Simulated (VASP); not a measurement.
# KCl: response to an epitaxial strain

KCl, Fm-3m (no. 225), 8 atoms in the cell. RPBE, relaxations at fixed in-plane lattice; PAW potentials K_sv, Cl (PBE set).

## Input

INCAR.step1:
```
SYSTEM = KCl
PREC     = Accurate       ! precision mode
ENCUT    = 450            ! plane-wave cutoff, eV
EDIFF    = 1E-8           ! SCF threshold, eV
ISMEAR   = 0              ! smearing method
SIGMA    = 0.05           ! smearing width, eV
LREAL    = .False.        ! projectors in reciprocal space
LASPH    = .True.         ! aspherical terms in the spheres
NELM     = 100            ! most SCF steps
ALGO     = Normal         ! electronic algorithm
LWAVE    = .False.        ! write WAVECAR
LCHARG   = .False.        ! write CHGCAR
GGA      = RP             ! functional
IBRION   = 2              ! ionic algorithm
NSW      = 60             ! ionic steps
ISIF     = 3              ! what is computed and relaxed
EDIFFG   = -0.002         ! ionic threshold
POTIM    = 0.5            ! step
KPAR     = 2             
```

INCAR.step2, as INCAR.step1 but for:
```
- EDIFFG = -0.002
+ EDIFFG = -5E-4
+ LATTICE_CONSTRAINTS = .FALSE. .FALSE. .TRUE.
```

KPOINTS:
```
Automatic mesh
0
Gamma
  5 5 5
  0 0 0
```

POSCAR.step1:
```
KCl
1.0
    6.2929400000      0.0000000000      0.0000000000
    0.0000000000      6.2929400000      0.0000000000
    0.0000000000      0.0000000000      6.2929400000
K Cl
4 4
Direct
    0.0000000000      0.0000000000      0.0000000000
    0.0000000000      0.5000000000      0.5000000000
    0.5000000000      0.0000000000      0.5000000000
    0.5000000000      0.5000000000      0.0000000000
    0.5000000000      0.0000000000      0.0000000000
    0.5000000000      0.5000000000      0.5000000000
    0.0000000000      0.0000000000      0.5000000000
    0.0000000000      0.5000000000      0.0000000000
```

POSCAR.step2:
```
KCl
1.0
    6.5809422955      0.0000000000      0.0000000000
    0.0000000000      6.5809422955      0.0000000000
    0.0000000000      0.0000000000      6.5809422955
K Cl
4 4
Direct
    0.0000000000      0.0000000000      0.0000000000
    0.0000000000      0.5000000000      0.5000000000
    0.5000000000      0.0000000000      0.5000000000
    0.5000000000      0.5000000000      0.0000000000
    0.5000000000      0.0000000000      0.0000000000
    0.5000000000      0.5000000000      0.5000000000
    0.0000000000      0.0000000000      0.5000000000
    0.0000000000      0.5000000000      0.0000000000
```

POSCAR.step4:
```
KCl
1.0
    6.5151328725      0.0000000000      0.0000000000
    0.0000000000      6.5151328725      0.0000000000
    0.0000000000      0.0000000000      6.5809422955
K Cl
4 4
Direct
    0.0000000000      0.0000000000      0.0000000000
    0.0000000000      0.5000000000      0.5000000000
    0.5000000000      0.0000000000      0.5000000000
    0.5000000000      0.5000000000      0.0000000000
    0.5000000000      0.0000000000      0.0000000000
    0.5000000000      0.5000000000      0.5000000000
    0.0000000000      0.0000000000      0.5000000000
    0.0000000000      0.5000000000      0.0000000000
```

POSCAR.step6:
```
KCl
1.0
    6.5480375840      0.0000000000      0.0000000000
    0.0000000000      6.5480375840      0.0000000000
    0.0000000000      0.0000000000      6.5809422955
K Cl
4 4
Direct
    0.0000000000      0.0000000000      0.0000000000
    0.0000000000      0.5000000000      0.5000000000
    0.5000000000      0.0000000000      0.5000000000
    0.5000000000      0.5000000000      0.0000000000
    0.5000000000      0.0000000000      0.0000000000
    0.5000000000      0.5000000000      0.5000000000
    0.0000000000      0.0000000000      0.5000000000
    0.0000000000      0.5000000000      0.0000000000
```

POSCAR.step8:
```
KCl
1.0
    6.6138470069      0.0000000000      0.0000000000
    0.0000000000      6.6138470069      0.0000000000
    0.0000000000      0.0000000000      6.5809422955
K Cl
4 4
Direct
    0.0000000000      0.0000000000      0.0000000000
    0.0000000000      0.5000000000      0.5000000000
    0.5000000000      0.0000000000      0.5000000000
    0.5000000000      0.5000000000      0.0000000000
    0.5000000000      0.0000000000      0.0000000000
    0.5000000000      0.5000000000      0.5000000000
    0.0000000000      0.0000000000      0.5000000000
    0.0000000000      0.5000000000      0.0000000000
```

POSCAR.step10:
```
KCl
1.0
    6.6467517184      0.0000000000      0.0000000000
    0.0000000000      6.6467517184      0.0000000000
    0.0000000000      0.0000000000      6.5809422955
K Cl
4 4
Direct
    0.0000000000      0.0000000000      0.0000000000
    0.0000000000      0.5000000000      0.5000000000
    0.5000000000      0.0000000000      0.5000000000
    0.5000000000      0.5000000000      0.0000000000
    0.5000000000      0.0000000000      0.0000000000
    0.5000000000      0.5000000000      0.5000000000
    0.0000000000      0.0000000000      0.5000000000
    0.0000000000      0.5000000000      0.0000000000
```

Commands (each step's output is kept before the next begins):
```
cat potpaw_PBE.64/K_sv/POTCAR potpaw_PBE.64/Cl/POTCAR > POTCAR
cp INCAR.step1 INCAR
cp POSCAR.step1 POSCAR
mpirun -np 4 vasp_std > vasp.out
# POSCAR: the relaxed cell with a and b scaled by 1
cp INCAR.step2 INCAR
cp POSCAR.step2 POSCAR
mpirun -np 4 vasp_std > vasp.out
cp CONTCAR POSCAR
mpirun -np 4 vasp_std > vasp.out
# POSCAR: the relaxed cell with a and b scaled by 0.99
cp POSCAR.step4 POSCAR
mpirun -np 4 vasp_std > vasp.out
cp CONTCAR POSCAR
mpirun -np 4 vasp_std > vasp.out
# POSCAR: the relaxed cell with a and b scaled by 0.995
cp POSCAR.step6 POSCAR
mpirun -np 4 vasp_std > vasp.out
cp CONTCAR POSCAR
mpirun -np 4 vasp_std > vasp.out
# POSCAR: the relaxed cell with a and b scaled by 1.005
cp POSCAR.step8 POSCAR
mpirun -np 4 vasp_std > vasp.out
cp CONTCAR POSCAR
mpirun -np 4 vasp_std > vasp.out
# POSCAR: the relaxed cell with a and b scaled by 1.01
cp POSCAR.step10 POSCAR
mpirun -np 4 vasp_std > vasp.out
cp CONTCAR POSCAR
mpirun -np 4 vasp_std > vasp.out
```

## Result

- d ln c / d ln a, c relaxed at each in-plane lattice: -0.46
- Biaxial modulus (GPa): 30

Cells held at set in-plane strains, c relaxed:

| In-plane strain (%) | c (Å) | In-plane stress (GPa, compression positive) | Energy (meV/atom) | Gap on the mesh (eV) |
|---|---|---|---|---|
| -1.0 | 6.6078 | 0.31 | 0.8 | 5.13 |
| -0.5 | 6.5923 | 0.14 | 0.2 | 5.11 |
| 0.0 | 6.5770 | -0.01 | 0.0 | 5.08 |
| 0.5 | 6.5621 | -0.16 | 0.1 | 5.06 |
| 1.0 | 6.5479 | -0.29 | 0.5 | 5.03 |

VASP 6.6.1 took 574 s on 4 cores (AMD EPYC 9R45 (Zen 5)), a shared host.
